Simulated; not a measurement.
# Band gap of InGaP2 (quasi-random alloy, started on the GaP lattice) (Cm) from density functionals to GW

Wanted: a ladder of band gaps for InGaP2 (quasi-random alloy, started on the GaP lattice) (Cm), from density functionals to G0W0.

Method: density functionals, hybrids and G0W0, plane waves, PAW.

### Step 1. The starting structure

It takes space group Cm (No. 8, monoclinic). The conventional cell has a = 11.226 Å, b = 15.845 Å, c = 9.700 Å, α = 90.00°, β = 125.25°, γ = 90.00°. Nearest to Ga lie 4 P at 2.35 to 2.37 Å. In has 4 P at 2.49 to 2.52 Å nearest. Nearest to Ga lie 4 P at 2.34 to 2.38 Å. Nearest to In lie 4 P at 2.49 to 2.52 Å. Nearest to Ga lie 4 P at 2.33 to 2.38 Å. Nearest to In lie 4 P at 2.50 to 2.53 Å. It derives from GaP. Farther neighbours are not listed.

The structure was relaxed with LDA. The runs that relaxed it are not among those shown. The default PAW set here is soft_2. Its files were made with PBE.

### Step 2. LDA on the 4×4×4 mesh

Levels along a band path and on the mesh show where this functional puts the band edges.

This step: DFT, LDA, plane waves, PAW.

input.yaml reads:

```yaml
crystal:
  lattice:
    - [-5.6130549752, 5.5981822514, -5.6056182836]
    - [5.6204910074, 5.6047403654, 5.6047403654]
    - [5.605618943, -5.5973043332, -5.5973043332]
  atoms:
    - { symbol: Ga, position: [-0.0054710666, 0.0050227877, 8.50269e-05] }
    - { symbol: In, position: [0.2458043675, 0.4952552185, 0.2501953348] }
    - { symbol: Ga, position: [0.5092778129, 0.0043551591, 0.5033087582] }
    - { symbol: In, position: [0.75, 0.4966655556, 0.7459169999] }
    - { symbol: Ga, position: [0.75, 0.2420180481, -0.0008851721] }
    - { symbol: In, position: [0.0006639324, 0.7506134786, 0.2506265471] }
    - { symbol: In, position: [0.2471090947, 0.2511115856, 0.4965537727] }
    - { symbol: Ga, position: [0.5054710666, 0.7604938542, 0.7555560934] }
    - { symbol: In, position: [0.4993360676, 0.4999495462, -3.73853e-05] }
    - { symbol: Ga, position: [0.75, 0.008398524, 0.2486233767] }
    - { symbol: Ga, position: [-0.0029545355, 0.4915567649, 0.4965528288] }
    - { symbol: In, position: [0.2541956325, -0.000549149, 0.7543909672] }
    - { symbol: In, position: [0.2528909053, 0.7540024909, -0.000555322] }
    - { symbol: Ga, position: [0.5029545355, 0.2445113004, 0.2495073643] }
    - { symbol: In, position: [0.75, 0.75398478, 0.5036522801] }
    - { symbol: Ga, position: [-0.0092778129, 0.2450773462, 0.7440309453] }
    - { symbol: P, position: [-0.0135417499, 0.2398138465, -0.0137373304] }
    - { symbol: P, position: [0.267091908, 0.763310225, 0.2642839554] }
    - { symbol: P, position: [0.4978851478, 0.2363452156, 0.4870373358] }
    - { symbol: P, position: [0.75, 0.7608414975, 0.7633076063] }
    - { symbol: P, position: [0.75, 0.4816554363, -0.0023003626] }
    - { symbol: P, position: [-0.0152269076, 0.0009812383, 0.2374682674] }
    - { symbol: P, position: [0.254044227, 0.517224154, 0.5175332384] }
    - { symbol: P, position: [0.5135417499, 0.0033555964, 0.7498044195] }
    - { symbol: P, position: [0.5152269076, 0.7662081459, 0.0026951749] }
    - { symbol: P, position: [0.75, 0.2494365846, 0.2467203998] }
    - { symbol: P, position: [-0.0001721603, 0.7352307995, 0.5030468265] }
    - { symbol: P, position: [0.232908092, 0.246218317, 0.7471920473] }
    - { symbol: P, position: [0.245955773, 0.0131799271, 0.0134890115] }
    - { symbol: P, position: [0.5001721603, 0.4854029597, 0.2532189867] }
    - { symbol: P, position: [0.75, 0.0098686977, 0.4935658198] }
    - { symbol: P, position: [0.0021148522, 0.4884600678, 0.739152188] }
kpoints:
  mp_grid: { grid: [4, 4, 4] }
  band_path:
    path:
      - [[0.0, 0.0, 0.0], [0.5, 0.0, 0.0]]
      - [[0.0, 0.5, 0.0], [0.0, 0.0, 0.0], [0.0, 0.0, 0.5]]
      - [[0.5, 0.5, 0.5], [0.0, 0.0, 0.0]]
    npoints: 10
hamiltonian:
  xc: lda
scf:
  occupations: { method: fermi_dirac, width: 0.02 }
  n_extra_bands: 14
output:
  eigenvalues: true
  write_density: true
  write_potential: true
  elf: true
  volumetric_format: npy
```

The run is started by

```console
dft run input.yaml --threads 2 --pin off --max-ram 92160MiB --backend cuda --events-out ev --progress --plain --runs-dir out --devices 1 --max-vram 13GiB  # rebuilt from the run's record
```

Numbers of over 12 decimals in the logs are rounded to 6 here.

What it wrote:

```text
scf.n_extra_bands = 14 over 144 filled bands (N_el = 288.0): the run solves 158 bands
GPUs: using 1 of 1 available (devices: 1).
Engine: dft, x86_64-unknown-linux-gnu
Pseudopotentials: kind: paw
Pseudopotential: Ga, paw, valence charge 13, recommended cutoff 420 eV (normal), Ga.paw
Pseudopotential: In, paw, valence charge 13, recommended cutoff 420 eV (normal), In.paw
Pseudopotential: P, paw, valence charge 5, recommended cutoff 420 eV (normal), P.paw
Functional definition: SPW92
  exchange = slater_x
  correlation = pw_c
device memory: the entry about to start is reckoned to put 7.3 GiB on a device that reports 69.6 GiB free (of which the cap on the GPU budget leaves the run 13.0 GiB)
GPU FFT provider: cuFFT
GPU libraries: cuBLAS 13.8.2, cuFFT 12.4.0, cuSOLVER 12.3.4
Crystal: 32 atoms, lattice volume = 704.469 Å³
Basis set: ecut = 420 eV, 13811 PW (Γ)
Bands: 158, of which v1, the nominal top of the filled ones, is band 144 counted from 1 (143 counted from 0)
Symmetry: 2 space group operations
Space group: Cm (ITA 8), of the structure as read, at distance tolerance 8.9e-5 Å
k-points: 24 of 64 (time reversal used)
Non-local potential: Ga, projectors of the file, l = 0: 2, l = 1: 2, l = 2: 3, l = 3: 1
Non-local potential: In, projectors of the file, l = 0: 2, l = 1: 2, l = 2: 2, l = 3: 2
Non-local potential: P, projectors of the file, l = 0: 2, l = 1: 2, l = 2: 2
PAW form: soft (Blöchl's): semilocal exchange-correlation on the pseudo side does not see the compensation charge
PAW frozen core: Ga, regenerated for the run's functional, and the local potential with it (the file was generated under x = pbe(κ = 0.804, μ = 0.219515), c = pbe(β = 0.066725))
PAW frozen core: In, regenerated for the run's functional, and the local potential with it (the file was generated under x = pbe(κ = 0.804, μ = 0.219515), c = pbe(β = 0.066725))
PAW frozen core: P, regenerated for the run's functional, and the local potential with it (the file was generated under x = pbe(κ = 0.804, μ = 0.219515), c = pbe(β = 0.066725))
PAW one-centre angular grid: Ga, 590 points (default); XC on 64 Gauss nodes
PAW one-centre angular grid: In, 590 points (default); XC on 64 Gauss nodes
PAW one-centre angular grid: P, 110 points (default); XC on 64 Gauss nodes
Initial density: superposition of atomic densities (neutral atoms: chi_scale 0, normalization atom), corrected by the library's trained network
Initial wavefunctions: pseudopotential atomic-orbital guess
GPU buffer pool allocated for 373248 grid points (all kernels)
GPU transforms: local potential and band sums: pruned to the plane-wave sphere, on 72×72×72
Functional: x = slater, c = lda
SCF iter   1: F=—  HF=-84938.116679 eV  |F-HF|=—  |Δ(HF+E_count)|=         —  Δρ=7.57e-3  dr2=3.79e-1  ethr=1.77e-3  ⟨swp⟩=8.7  Hψ=17920  notcnv=0
preconditioner: auto → Resta (q_TF=auto, 2.350 Å⁻¹)  ε∞=4.5  [insulator: Δε(μ)=0.986 eV  Ē_g=12.691 eV  σ=0.020 eV  W_gap=1.00  n_scr=140 (ndim 8)  ℏωp=23.7 eV  f_vac=0.011  D(μ)=0.00/eV (n_scr^D=0)  ε∞_Penn≈4.5]
SCF iter   2: F=—  HF=-84937.994689 eV  |F-HF|=—  |Δ(HF+E_count)|=   1.22e-1  Δρ=3.56e-3  dr2=8.25e-2  ethr=1.32e-4  ⟨swp⟩=2.1  Hψ=5586  notcnv=0  defer=205
SCF iter   3: F=—  HF=-84937.971960 eV  |F-HF|=—  |Δ(HF+E_count)|=   2.27e-2  Δρ=6.17e-4  dr2=2.50e-3  ethr=2.86e-5  ⟨swp⟩=3.4  Hψ=7615  notcnv=0  defer=205
SCF iter   4: F=—  HF=-84937.972964 eV  |F-HF|=—  |Δ(HF+E_count)|=   1.00e-3  Δρ=3.79e-4  dr2=7.95e-4  ethr=8.69e-7  ⟨swp⟩=2.0  Hψ=7115  notcnv=0  defer=205
SCF iter   5: F=—  HF=-84937.970532 eV  |F-HF|=—  |Δ(HF+E_count)|=   2.43e-3  Δρ=9.00e-5  dr2=8.33e-5  ethr=2.76e-7  ⟨swp⟩=2.0  Hψ=7028  notcnv=0  defer=205
SCF iter   6: F=—  HF=-84937.971475 eV  |F-HF|=—  |Δ(HF+E_count)|=   9.42e-4  Δρ=3.00e-5  dr2=7.05e-6  ethr=2.89e-8  ⟨swp⟩=2.0  Hψ=4501  notcnv=0  defer=205
SCF iter   7: F=—  HF=-84937.971475 eV  |F-HF|=—  |Δ(HF+E_count)|=   5.42e-7  Δρ=7.37e-6  dr2=3.90e-7  ethr=2.45e-9  ⟨swp⟩=3.3  Hψ=8372  notcnv=0  defer=205
SCF iter   8: F=-84937.971475 eV  HF=-84937.971475 eV  |F-HF|=4.10e-8  |Δ(HF+E_count)|=   4.86e-8  Δρ=2.28e-6  dr2=4.04e-8  ethr=3.47e-11  ⟨swp⟩=10.7  Hψ=14363  notcnv=0
SCF 1 converged in 8 iterations: F = -84937.971475 eV  dr2 = 4.04e-8
[...]
device memory: the entry about to start is reckoned to put 5.5 GiB on a device that reports 58.9 GiB free (of which the cap on the GPU budget leaves the run 13.0 GiB)
NSCF: frozen V_eff on 43 k-points
SCF converged after 8 iterations
Free energy (F): -84937.971475 eV
Harris-Foulkes:  -84937.971475 eV  (|F-HF|=4.10e-8)
Internal energy: -84937.971475 eV  (E = F + TS)
E sigma→0 (E₀):  -84937.971475 eV
Fermi energy:    7.735616 eV
--- Per-component energies (eV) ---
  E_band       = -878.933300
  E_kinetic    = 4021.101634
  E_local      = -28750.510787  (includes V_loc(G=0)·N_el)
  E_nonlocal   = 6943.539031
  E_hartree    = 12523.843912
  E_xc         = -3241.657872
  E_vxc        = -2257.284512  (∫ρ·V_xc dr)
  E_paw        = -56075.140915  (= ΣΔE_a)
  E_vpaw       = -5883.460202  (= ΣTr[D̂ρ^β])
  E_aug_tail   = -0.000723  (compensation charges beyond the density's cutoff)
  E_ewald      = -20377.127508
  E_core_change = 17.981754  (= ΣΔE_core)
  E_smearing   = -0.000000  (= −TS)
  E_closure    = -0.000000  (closes the sum)
  Σ components = -84937.971475   (vs F -84937.971475, Δ=0.00e0)
--- Band table (eV; the first three rows and the last of 24) ---
  k-point 0: bands = [... 140 lower, 6.3101, 7.1428, 7.2045, 7.2083, 8.2471, 8.6331, 8.6517, 8.6775, ... 10 higher]
  k-point 1: bands = [... 140 lower, 6.2622, 6.5516, 6.8516, 7.1079, 8.9039, 8.9521, 8.9637, 9.0393, ... 10 higher]
  k-point 2: bands = [... 140 lower, 6.0465, 6.1067, 6.8978, 6.9104, 9.2316, 9.2377, 9.4693, 9.4892, ... 10 higher]
  k-point 23: bands = [... 140 lower, 6.1575, 6.1947, 6.3059, 6.3490, 8.4082, 8.4780, 8.6668, 8.7191, ... 10 higher]
```

Run time: 23 s. Hardware: 1 × NVIDIA H100 80GB HBM3 (shared by 6 runs) with 2 threads of AMD EPYC 7R13 (Zen 3), shared host; peak memory 2 GiB; 17 s of CPU time.

The column dr2 measures how far the density is from self-consistency, as an energy; F and HF (Harris–Foulkes) agree once it is small.

This step gave:

```yaml
filled_bands: 144
gap: 1.039 eV
valence_top_at: Γ
conduction_bottom_at: Γ
least_direct_gap: 1.039 eV
```

Over mesh and path the gap is 1.039 eV, in a supercell, where edges may be folded.

### Step 3. LDA+SOC on the 4×4×4 mesh

This run has two-component orbitals with spin-orbit coupling.

This step: DFT, LDA with spin-orbit coupling, plane waves, PAW.

input.yaml: that of step 2 with these lines changed.

```diff
@@ -42,6 +42,8 @@
     path:
-      - [[0.0, 0.0, 0.0], [0.5, 0.0, 0.0]]
-      - [[0.0, 0.5, 0.0], [0.0, 0.0, 0.0], [0.0, 0.0, 0.5]]
-      - [[0.5, 0.5, 0.5], [0.0, 0.0, 0.0]]
-    npoints: 10
+      - [0.0, 0.0, 0.0]
+      - [0.5, 0.0, 0.0]
+      - [0.0, 0.5, 0.0]
+      - [0.0, 0.0, 0.5]
+      - [0.5, 0.5, 0.5]
+    npoints: 1
 hamiltonian:
@@ -50,3 +52,6 @@
   occupations: { method: fermi_dirac, width: 0.02 }
-  n_extra_bands: 14
+  n_extra_bands: 28
+magnetization:
+  noncollinear: true
+  spin_orbit: true
 output:
```

What it wrote:

```text
[...]
GPUs: using 1 of 1 available (devices: 1).
[...]
non-collinear run that drives no moment, with spin-orbit: no starting moment large enough to seed its density (crystal.atoms[].spin), no starting occupations that ask for one, no magnetisation constraint and no magnetic field, so the semilocal B_xc is pinned to zero
[...]
GPU FFT provider: cuFFT
GPU libraries: cuBLAS 13.8.2, cuFFT 12.4.0, cuSOLVER 12.3.4
Crystal: 32 atoms, lattice volume = 704.469 Å³
Basis set: ecut = 420 eV, 13811 PW (Γ)
Bands: 316, of which v1, the nominal top of the filled ones, is band 288 counted from 1 (287 counted from 0)
Symmetry: 2 space group operations + 2 with time reversal
[...]
k-points: 24 of 64 (time reversal used)
Projection manifold: j_resolved (fully-relativistic pseudo-atomic orbitals)
[...]
GPU buffer pool allocated for 373248 grid points (all kernels)
[...]
site 7: m = (+0.0000, +0.0000, +0.0000) μB, |m| = 0.0000 μB  (R = 0.97 Å)
[...]
site 28: m = (+0.0000, +0.0000, +0.0000) μB, |m| = 0.0000 μB  (R = 0.97 Å)
  site 29: m = (+0.0000, +0.0000, +0.0000) μB, |m| = 0.0000 μB  (R = 0.96 Å)
  site 30: m = (+0.0000, +0.0000, +0.0000) μB, |m| = 0.0000 μB  (R = 0.97 Å)
  site 31: m = (+0.0000, +0.0000, +0.0000) μB, |m| = 0.0000 μB  (R = 0.97 Å)
Free energy (F): -84953.381123 eV
[...]
Internal energy: -84953.381123 eV  (E = F + TS)
E sigma→0 (E₀):  -84953.381123 eV
Fermi energy:    7.745445 eV
[...]
--- Band table (eV; the first three rows and the last of 24) ---
  k-point 0: bands = [... 284 lower, 7.2063, 7.2063, 7.2381, 7.2381, 8.2477, 8.2477, 8.6274, 8.6274, ... 24 higher]
  k-point 1: bands = [... 284 lower, 6.8155, 6.8721, 7.1046, 7.1157, 8.8981, 8.9074, 8.9366, 8.9468, ... 24 higher]
  k-point 2: bands = [... 284 lower, 6.8945, 6.8945, 6.9110, 6.9110, 9.2275, 9.2275, 9.2397, 9.2397, ... 24 higher]
  k-point 23: bands = [... 284 lower, 6.3218, 6.3218, 6.3597, 6.3597, 8.4073, 8.4073, 8.4772, 8.4772, ... 24 higher]
[key lines of the parts left out:]
SCF converged after 10 iterations
Magnetization: |M| = 0.0000 μB,  M = (+0.0000, +0.0000, +0.0000) μB
```

Wall time 33 s (1 × NVIDIA H100 80GB HBM3 (shared by 6 runs) with 2 threads); peak memory 5.1 GiB; 51 s of CPU time.

Numbers from this step:

```
gap                  : 1.010 eV
valence top at       : Γ
conduction bottom at : Γ
least direct gap     : 1.010 eV
```

Over mesh and listed points the gap is 1.010 eV, in a supercell, where edges may be folded. LDA+SOC against LDA: 1.010 − 1.039 = −0.029 eV, with the same mesh, set of files (read in its fully relativistic form for the spin-orbit run) and cutoff, and both edges at the same k points. The spin-orbit run sees mesh and listed points alone, so its gap is an upper bound: the coupling can move an edge off these points, the more so as this crystal has no centre of inversion, and the change over the zone, its sign included where it is small, is not known.

### Step 4. HSE06 on the 2×2×2 mesh

HSE06 mixes in a quarter of exact exchange at short range.

This step: DFT, HSE06, plane waves, PAW.

input.yaml: that of step 3 with these lines changed.

```diff
@@ -39,3 +39,3 @@
 kpoints:
-  mp_grid: { grid: [4, 4, 4] }
+  mp_grid: { grid: [2, 2, 2] }
   band_path:
@@ -49,9 +49,6 @@
 hamiltonian:
-  xc: lda
+  xc: hse06
 scf:
-  occupations: { method: fermi_dirac, width: 0.02 }
-  n_extra_bands: 28
-magnetization:
-  noncollinear: true
-  spin_orbit: true
+  occupations: { method: fixed }
+  n_extra_bands: 14
 output:
```

What it wrote:

```text
[...]
GPUs: using 1 of 1 available (devices: 1).
[...]
davidson cushion auto → on  (no smearing: the cushion is to keep the highest requested band from converging to the state above it; pin scf.eigensolver.cushion to override)
[...]
GPU FFT provider: cuFFT
GPU libraries: cuBLAS 13.8.2, cuFFT 12.4.0, cuSOLVER 12.3.4
Crystal: 32 atoms, lattice volume = 704.469 Å³
Basis set: ecut = 420 eV, 13811 PW (Γ)
[...]
Fermi energy:    7.034251 eV
[...]
--- Band table (eV; the first three rows and the last of 6) ---
  k-point 0: bands = [... 140 lower, 6.0770, 6.9744, 7.0295, 7.0343, 9.1566, 9.2279, 9.2489, 9.2686, ... 10 higher]
  k-point 1: bands = [... 140 lower, 5.8083, 5.8788, 6.7069, 6.7207, 9.9065, 9.9143, 10.2290, 10.2534, ... 10 higher]
  k-point 2: bands = [... 140 lower, 5.8112, 5.8204, 6.6121, 6.8506, 9.7121, 10.1388, 10.3176, 10.3694, ... 10 higher]
  k-point 5: bands = [... 140 lower, 5.9086, 5.9483, 6.0656, 6.1111, 9.1822, 9.2647, 9.4545, 9.5201, ... 10 higher]
[key lines of the parts left out:]
Free energy (F): -87192.015883 eV
```

The job ended after 2.4 min (1 × NVIDIA H100 80GB HBM3 (shared by 6 runs) with 2 threads; peak memory 2.5 GiB).

Numbers from this step:

| Item | Value |
| --- | --- |
| gap | 2.122 eV |
| valence top at | Γ |
| conduction bottom at | Γ |
| least direct gap | 2.122 eV |
| exact-exchange fraction | 0.25 |

Over mesh and listed points the gap is 2.122 eV, in a supercell, where edges may be folded. HSE06 against LDA: 2.122 − 1.039 = +1.083 eV. The runs also differ in mesh (4×4×4 and 2×2×2), so how much of this comes from the functional alone is not known.

(Part 1 of 2 ends here.)

[Paths, hosts, dates, memory and timing lines, banners, echoed tables and standing remarks are left out of the program output.]

[Logs are printed without paths, hosts, clocks, repeated set-up lines and the standing remarks that a program may print on its own settings, such as how far it seeks lower states.]

[Runs of the session that timed out or met a known fault of the program may be left out.]

[Cells called generated may have been cut or substituted from an entry of the Crystallography Open Database or the Materials Project.]

[Hosts, paths, dates, database ids (printed as entryN), source tags and the programs' standing remarks are cut or masked in the printed files.]

[Where an RPA ε∞ is given, it is that of the G0W0 mesh and is not shown converged in it. Names of k-points follow the symmetry that the program found, which can be lower than the space group named. Band edges on a path are those of the sampled points; other points can move an edge, and change direct to indirect where valleys lie close.]

[Hybrid gaps are those of their k-mesh and are not shown converged in it.]
